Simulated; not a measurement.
# Phonon-limited resistivity of Rh-Re-Rh stack of (111) layers, part 3 of 4

The plan: relax Rh-Re-Rh stack of (111) layers, check its phonons, and, if the lattice is stable, compute its Eliashberg function and ρ(T).

DFT PBE, scalar-relativistic, plane waves, PAW; PAW set soft_1.

So far. Step 5 (Phonons: q 2×2×1, k 6×6×1): Among the solved wavevectors the lowest mode, translations apart, is -56.6 cm⁻¹, imaginary. Step 6 (Phonons by linear response: q 3×3×1, k 9×9×1): Among the solved wavevectors the lowest mode, translations apart, is 87.7 cm⁻¹, so these are real on this k mesh. This mesh lacks the wavevector at which the coarser one was unstable.

## (7) Resistivity: q 3×3×1, k 9×9×1, scattering 18×18×1

Phonons, couplings and the Boltzmann equation in one run.

The input, input.yaml:

```yaml
crystal:
  lattice:
    - [2.7175237996, -2.8529e-06, 0.0]
    - [-1.3587594291, 2.3534460723, 0.0]
    - [0.0, 0.0, 32.7808944788]
  atoms:
    - { symbol: Rh, position: [0.0, 0.0, 0.1713061669] }
    - { symbol: Re, position: [0.3333333333, 0.6666666667, 0.2362725338] }
    - { symbol: Rh, position: [0.6666666667, 0.3333333333, 0.3012389008] }
  periodic: [true, true, false]
kpoints:
  mp_grid: { grid: [9, 9, 1] }
hamiltonian:
  xc: pbe
  pseudopotentials: { kind: paw, paw: { folder: soft_1 } }
scf:
  occupations: { method: methfessel_paxton, width: 0.2 }
output:
  eigenvalues: true
phonons:
  method: dfpt
  qmesh: [3, 3, 1]
  temperatures: { t_max: 1000, t_step: 50 }
  qpath:
    path:
      - [0.0, 0.0, 0.0]
      - [0.5, 0.0, 0.0]
      - [0.33333333, 0.33333333, 0.0]
      - [0.0, 0.0, 0.0]
    npoints: 10
  electrical_resistivity:
    mesh: [18, 18, 1]
    temperatures: [20.0, 50.0, 77.0, 100.0, 150.0, 200.0, 300.0, 400.0, 600.0, 800.0]
  superconductivity: { mesh: [18, 18, 1] }
```

Command:

```sh
$ dft run input.yaml --threads 4 --pin off --max-ram 12288MiB --backend cpu --events-out ev --progress --plain --runs-dir out
```

Numbers of over 12 decimals in the logs are rounded to 6 here.

The log of the run:

```text
[...]
Crystal: 3 atoms, lattice volume = 209.652 Å³
Basis set: ecut = 420 eV, 4123 PW (Γ), exchange–correlation on 40×40×450 points (8 copies of the dense FFT grid, shifted against one another)
Bands: 30, of which v1, the nominal top of the filled ones, is band 25 counted from 1 (24 counted from 0)
Symmetry: 12 space group operations
k-points: 12 of 81 (irreducible under 6 space group operations, time reversal used)
[...]
SCF iter   1: F=—  HF=-23676.202332 eV  |F-HF|=—  |Δ(HF+E_count)|=         —  Δρ=5.71e-2  dr2=2.27e1  ethr=3.10e-3  ⟨swp⟩=13.8  Hψ=2830  notcnv=0
[...]
SCF iter  14: F=-23674.195405 eV  HF=-23674.195405 eV  |F-HF|=4.37e-11  |Δ(HF+E_count)|=   2.79e-9  S|Δr|=    0.00e0  Δρ=1.33e-8  dr2=2.48e-13  ethr=1.00e-12  ⟨swp⟩=15.2  Hψ=3362  notcnv=0
SCF 1 converged in 14 iterations: F = -23674.195405 eV  dr2 = 2.48e-13
[...]
k-points: 12 of 81
SCF iter   1: F=—  HF=-23676.202332 eV  |F-HF|=—  |Δ(HF+E_count)|=         —  Δρ=5.71e-2  dr2=2.27e1  ethr=3.10e-3  ⟨swp⟩=13.8  Hψ=2830  notcnv=0
[...]
SCF iter  14: F=-23674.195405 eV  HF=-23674.195405 eV  |F-HF|=5.82e-11  |Δ(HF+E_count)|=   3.29e-9  S|Δr|=    0.00e0  Δρ=1.34e-8  dr2=2.40e-13  ethr=1.00e-12  ⟨swp⟩=3.2  Hψ=1303  notcnv=0
SCF 2 converged in 14 iterations: F = -23674.195405 eV  dr2 = 2.40e-13
[...]
SCF converged after 14 iterations
[...]
Free energy (F): -23674.195405 eV
[...]
Internal energy: -23674.203871 eV  (E = F + TS)
E sigma→0 (E₀):  -23674.197522 eV
Entropy (-TS):   0.008466 eV (2.822 meV/atom)
Fermi energy:    -4.297590 eV
[...]
--- Band table (eV; the first three rows and the last of 12) ---
  k-point 0: bands = [... 21 lower, -6.7994, -6.7994, -5.0858, -5.0858, -4.9973, -4.6620, -4.6620, -3.6700, ... 1 higher]
  k-point 1: bands = [... 21 lower, -6.6524, -6.4924, -6.1202, -5.2868, -5.2084, -4.5099, -4.2089, -3.6041, ... 1 higher]
  k-point 2: bands = [... 21 lower, -6.3665, -5.9022, -5.6546, -5.5420, -5.4258, -4.0588, -3.8869, -2.3894, ... 1 higher]
  k-point 11: bands = [... 21 lower, -6.9220, -4.8589, -4.8589, -3.9528, -3.9528, -2.3519, 2.1087, 3.1805, ... 1 higher]
[...]
ASR residual: 1.877e-5 → 0.000e0 eV/Å²; symmetrization residual: 6.986e-7 eV/Å²
[...]
ASR residual per site (eV/Å²): 1.06e-5 1.88e-5 1.07e-5
  Γ frequencies (cm⁻¹): 0.00 0.00 0.00 87.80 87.80 113.63 113.63 194.93 260.33
--- Phonons (arbitrary-q DFPT): 3 irreducible q on the 3×3×1 mesh ---
[...]
interpolated dispersion: 31 rows × 9 modes
[...]
--- Electrical resistivity: potentials and phonons of a 3×3×1 supercell ---
  scattering by harmonic phonons alone, with no dipole-dipole term; scattering by other electrons, impurities, surfaces and spin disorder is left out, and so is spin–orbit coupling
  the resistivity is that of a variational response, whose dependence on the energy is improved iteratively
  tensors lie in the sheet's plane, the Hall coefficient along its normal; that, the resistivity and the plasma energy are of the whole cell, vacuum included; the cell is 32.781 Å high
  at the Fermi level of each mesh (of a tensor half of its trace):
           mesh   spin    states/(eV spin)  plasma energy (eV)         λ      λ_tr    ħω_log (meV)
        18×18×1                     1.1071              4.1482    0.3666    0.3890          16.738
          9×9×1                     1.1550              4.1441    0.4064    0.4515          16.344
  resistivity on the deck's mesh, µΩ·cm:
     T (K)       trace/2  mesh converged            xx            yy            zz    lowest order   relaxation time
     20.00     1.5293e-2              no     1.5293e-2     1.5293e-2      0.0000e0       3.6935e-2         2.1106e-2
     50.00     8.2076e-1              no     8.2076e-1     8.2076e-1      0.0000e0        1.4462e0         8.5390e-1
     77.00      2.8655e0              no      2.8655e0      2.8655e0      0.0000e0        3.9808e0          2.8675e0
    100.00      5.0618e0              no      5.0618e0      5.0618e0      0.0000e0        6.3907e0          5.0028e0
    150.00      9.9290e0              no      9.9290e0      9.9290e0      0.0000e0        1.1641e1          9.7425e0
    200.00      1.4584e1              no      1.4584e1      1.4584e1      0.0000e0        1.6773e1          1.4291e1
    300.00      2.3576e1              no      2.3576e1      2.3576e1      0.0000e0        2.7001e1          2.3112e1
    400.00      3.2544e1              no      3.2544e1      3.2544e1      0.0000e0        3.7493e1          3.1938e1
    600.00      5.0787e1              no      5.0787e1      5.0787e1      0.0000e0        5.9369e1          4.9944e1
    800.00      6.9453e1              no      6.9453e1      6.9453e1      0.0000e0        8.2267e1          6.8390e1
  sheet resistance at 20 K: 0.04665 Ω
  mean free path at 20 K (of a tensor half of its trace): 16547 nm by what each carries, 12614 by the Fermi surface alone
  Hall coefficient in a weak field at 20 K (along the normal): 2.769e-10 m³/C (as a tensor it moves by 7.1 % between the two finest meshes); by each state's relaxation time: 3.576e-10 m³/C; by a constant relaxation time: 3.571e-10 m³/C
  sheet resistance at 50 K: 2.504 Ω
[...]
sheet resistance at 77 K: 8.741 Ω
[...]
sheet resistance at 100 K: 15.44 Ω
[...]
sheet resistance at 150 K: 30.29 Ω
[...]
sheet resistance at 200 K: 44.49 Ω
[...]
sheet resistance at 300 K: 71.92 Ω
[...]
sheet resistance at 400 K: 99.28 Ω
[...]
sheet resistance at 600 K: 154.9 Ω
[...]
sheet resistance at 800 K: 211.9 Ω
[...]
the resistivity times a path that all electrons share, by the Fermi surface of the deck's mesh alone (half of the trace): 1.929e-15 Ω·m²
  not converged in the mesh (λ; λ_tr; the resistivity at 20 K by 8.85 %; the resistivity at 50 K by 10.73 %; the resistivity at 77 K by 13.20 %; the resistivity at 100 K by 14.58 %; the resistivity at 150 K by 15.66 %; the resistivity at 200 K by 16.00 %; the resistivity at 300 K by 16.86 %; the resistivity at 400 K by 17.70 %; the resistivity at 600 K by 18.47 %; the resistivity at 800 K by 18.38 %): between neighbo [...]
  vibrations of 9 cells: unjudged by the run; compare a larger repeat
  the changes of the potential over all sites missed a rigid shift's by 0.23 % (the site terms' by 0.01 %)
--- Superconductivity: potentials and phonons of a 3×3×1 supercell ---
           mesh         λ    ħω_log (meV)  μ* declared at (meV)
        18×18×1    0.3666          16.738               18.718
          9×9×1    0.4064          16.344               18.272
  λ by the species' shares of the modes' patterns: Rh 0.2007, Re 0.1659
  with the Fermi level up to 32.3 meV (the hardest mode) off, states and modes as they are: density of states 1.0972 to 1.1215 /eV of one spin and cell, λ 0.3652 to 0.3769
  transition temperature on the deck's mesh (K), isotropic and anisotropic, restricted to the Fermi surface (FSR) and over the full bandwidth (FBW), and the last with the density of states resolved in a narrower window:
        μ*   McMillan   Allen–Dynes      iso. FSR      iso. FBW    aniso. FSR    aniso. FBW  narrow window
      0.08      0.812         0.824         0.760         0.760         1.306         1.309          1.310
      0.10      0.477         0.483         0.433         0.434         0.985         0.987          0.988
      0.12      0.248         0.251         0.220         0.221         0.769         0.770          0.771
      0.13      0.169         0.171         0.149         0.149         0.692         0.693          0.694
      0.14      0.110         0.111    none_found    none_found         0.631         0.631          0.632
      0.16      0.038         0.039    none_found    none_found         0.542         0.542          0.543
      0.20      0.001         0.001    none_found    none_found         0.447         0.446          0.447
  none_found: no transition down to 0.1 K
  isotope coefficients −∂ln Tc/∂ln M under μ* = 0.13, the force constants as they are, of the isotropic transitions restricted to the Fermi surface and over the full bandwidth: Rh -0.011 and -0.012, Re 0.162 and 0.161
  gaps at the Fermi level over the full bandwidth under μ* = 0.1, 0.247 K: 0.024 to 0.206 meV
[...]
not converged in the mesh (λ, the transition temperature): between neighbouring meshes, the two finest first, λ moves by 10.85 % and the anisotropic transition temperature over the full bandwidth at μ* = 0.13 by 80.99 %; converged means that the two finest part by at most 2.00 % and 5.00 %
  vibrations of 9 cells: unjudged by the run; compare a larger repeat
[...]
```

Run time: 5.3 min. Hardware: 4 threads of Arm Neoverse V1, shared host; peak memory 2.7 GiB; 20 min of CPU time.

Numbers from this step:

| Quantity | Value |
| --- | --- |
| cell height | 32.78 Å |
| sheet resistance 300K | 71.92 Ω/square, mean in the plane |
| resistivity at 300 K | 23.58 μΩ cm, mean of the axes, of the whole cell with its vacuum |
| coupling constant λ | 0.3666 |
| density of states at the Fermi level | 1.107 states/eV a spin and cell |
| log mean phonon energy ħω_log | 16.74 meV |
| transport coupling constant λ_tr | 0.389, 0.389, 0 (xx, yy, zz) |
| Drude plasma energy | 4.148, 4.148, 0 eV (xx, yy, zz), of the whole cell with its vacuum |
| second-moment phonon energy ħω₂ | 18.72 meV |

The Eliashberg function α²F has structure finer than the step of the table below, so its rows give means over 1 meV, whole bins alone (the curve runs from 0.126 to 32.2 meV). Peaks (meV: height): α²F 11.2: 0.383, 13.2: 0.297, 16.5: 0.584, 23.8: 0.326, 25.3: 0.345, 26.4: 0.305; α²F tr 11.7: 0.350, 13.2: 0.350, 16.5: 0.680, 23.8: 0.355, 24.8: 0.413, 25.3: 0.389.

Eliashberg function α²F against phonon energy; means over each step:

```csv
phonon energy (meV),α²F,α²F tr
1,7.9e-5,0
2,5.7e-4,9.7e-5
3,0.00174,2.8e-4
4,0.00267,5.8e-4
5,0.00358,0.00113
6,0.00511,0.00223
7,0.00697,0.00376
8,0.0101,0.00647
9,0.0169,0.0118
10,0.0323,0.0261
11,0.192,0.178
12,0.128,0.158
13,0.163,0.190
14,0.126,0.133
15,0.109,0.101
16,0.277,0.310
17,0.384,0.466
18,0.0887,0.0870
19,0.107,0.107
20,0.0891,0.0975
21,0.102,0.113
22,0.123,0.141
23,0.146,0.168
24,0.268,0.271
25,0.277,0.321
26,0.247,0.281
27,0.205,0.243
28,0.0587,0.0674
29,0.0134,0.00627
30,0.0173,0.00639
31,0.0263,0.00552
```

The self-energy step met imaginary modes, so this run fell back to plain Fourier phonons and is not comparable with runs that kept it. Some states were left unconverged by the eigensolver. By its own test the run is not converged in the mesh. λ = 0.367 and 71.9 Ω per square at 300 K. The run's own test puts 17 % between its two finest meshes on the component of the resistivity at 300 K that moves most, so it is not converged. By the run's own test λ moves by 11 % between its two finest scattering meshes. A coarser mesh gave an imaginary mode at a wavevector that this mesh lacks.

## (8) Coupling and resistivity: scattering mesh 24×24×1

The next rung changes the scattering mesh, which samples the Fermi surface.

Changes to input.yaml since step 7:

```diff
@@ -31,4 +31,4 @@
   electrical_resistivity:
-    mesh: [18, 18, 1]
+    mesh: [24, 24, 1]
     temperatures: [20.0, 50.0, 77.0, 100.0, 150.0, 200.0, 300.0, 400.0, 600.0, 800.0]
-  superconductivity: { mesh: [18, 18, 1] }
+  superconductivity: { mesh: [24, 24, 1] }
```

The log of the run:

```text
[...]
Crystal: 3 atoms, lattice volume = 209.652 Å³
Basis set: ecut = 420 eV, 4123 PW (Γ), exchange–correlation on 40×40×450 points (8 copies of the dense FFT grid, shifted against one another)
Bands: 30, of which v1, the nominal top of the filled ones, is band 25 counted from 1 (24 counted from 0)
Symmetry: 12 space group operations
[...]
0.14      0.064         0.065    none_found    none_found         0.544         0.545          0.548
      0.16      0.019         0.019    none_found    none_found         0.481         0.480          0.483
      0.20      0.000         0.000    none_found    none_found         0.413         0.411          0.413
  none_found: no transition down to 0.1 K
[...]
vibrations of 9 cells: unjudged by the run; compare a larger repeat
[...]
[key lines of the parts left out:]
SCF converged after 14 iterations
Free energy (F): -23674.195405 eV
Fermi energy:    -4.297590 eV
```

The job ended after 5.6 min (4 threads; peak memory 2.7 GiB; 22 min of CPU time).

Numbers from this step:

| Property | Result |
| --- | --- |
| sheet resistance 300K | 69.54 Ω/square, mean in the plane |
| resistivity at 300 K | 22.79 μΩ cm, mean of the axes, of the whole cell with its vacuum |
| coupling constant λ | 0.3492 |
| density of states at the Fermi level | 1.059 states/eV a spin and cell |
| log mean phonon energy ħω_log | 16.93 meV |
| transport coupling constant λ_tr | 0.3637, 0.3637, 0 (xx, yy, zz) |
| Drude plasma energy | 4.072, 4.072, 0 eV (xx, yy, zz), of the whole cell with its vacuum |
| second-moment phonon energy ħω₂ | 18.95 meV |

The self-energy step met imaginary modes, so this run fell back to plain Fourier phonons and is not comparable with runs that kept it. Some states were left unconverged by the eigensolver. By its own test the run is not converged in the mesh. λ = 0.349 and 69.5 Ω per square at 300 K, against 0.367 and 71.9 in the run with q 3×3×1, k 9×9×1, scattering 18×18×1 (-4.7 % and -3.3 %). The run's own test puts 16 % between its two finest meshes on the component of the resistivity at 300 K that moves most, more than that change. By the run's own test λ moves by 16 % between its two finest scattering meshes. A coarser mesh gave an imaginary mode at a wavevector that this mesh lacks.

## (9) Electron–phonon run: q 3×3×1, k 12×12×1, scattering 24×24×1

The next rung changes the k mesh of the density and its response.

Changes to input.yaml since step 8:

```diff
@@ -11,3 +11,3 @@
 kpoints:
-  mp_grid: { grid: [9, 9, 1] }
+  mp_grid: { grid: [12, 12, 1] }
 hamiltonian:
```

The log of the run:

```text
[...]
Crystal: 3 atoms, lattice volume = 209.652 Å³
Basis set: ecut = 420 eV, 4123 PW (Γ), exchange–correlation on 40×40×450 points (8 copies of the dense FFT grid, shifted against one another)
Bands: 30, of which v1, the nominal top of the filled ones, is band 25 counted from 1 (24 counted from 0)
Symmetry: 12 space group operations
[...]
0.14      0.047         0.047    none_found    none_found         0.518         0.512          0.514
      0.16      0.012         0.012    none_found    none_found         0.461         0.457          0.459
      0.20      0.000         0.000    none_found    none_found         0.400         0.398          0.399
  none_found: no transition down to 0.1 K
[...]
vibrations of 9 cells: unjudged by the run; compare a larger repeat
[...]
[key lines of the parts left out:]
SCF converged after 13 iterations
Free energy (F): -23674.205420 eV
Fermi energy:    -4.302964 eV
```

Run time: 8.4 min. Hardware: 4 threads; peak memory 2.7 GiB.

Numbers from this step:

```
zero point energy                                 : 0.08731 eV/cell
highest frequency, solved or plainly interpolated : 264.4 cm⁻¹
sheet resistance 300K                             : 64.12 Ω/square, mean in the plane
resistivity at 300 K                              : 21.02 μΩ cm, mean of the axes, of the whole cell with its vacuum
coupling constant λ                               : 0.3394
density of states at the Fermi level              : 1.108 states/eV a spin and cell
log mean phonon energy ħω_log                     : 17.56 meV
transport coupling constant λ_tr                  : 0.3541, 0.3541, 0 (xx, yy, zz)
Drude plasma energy                               : 4.177, 4.177, 0 eV (xx, yy, zz), of the whole cell with its vacuum
second-moment phonon energy ħω₂                   : 19.44 meV
```

(Part 3 of 4 ends here.)

[Logs are printed without paths, hosts, clocks, repeated set-up lines and the standing remarks that a program may print on its own settings, such as how far it seeks lower states.]

[Hosts, paths, dates, database ids (printed as entryN), source tags and the programs' standing remarks are cut or masked in the printed files.]
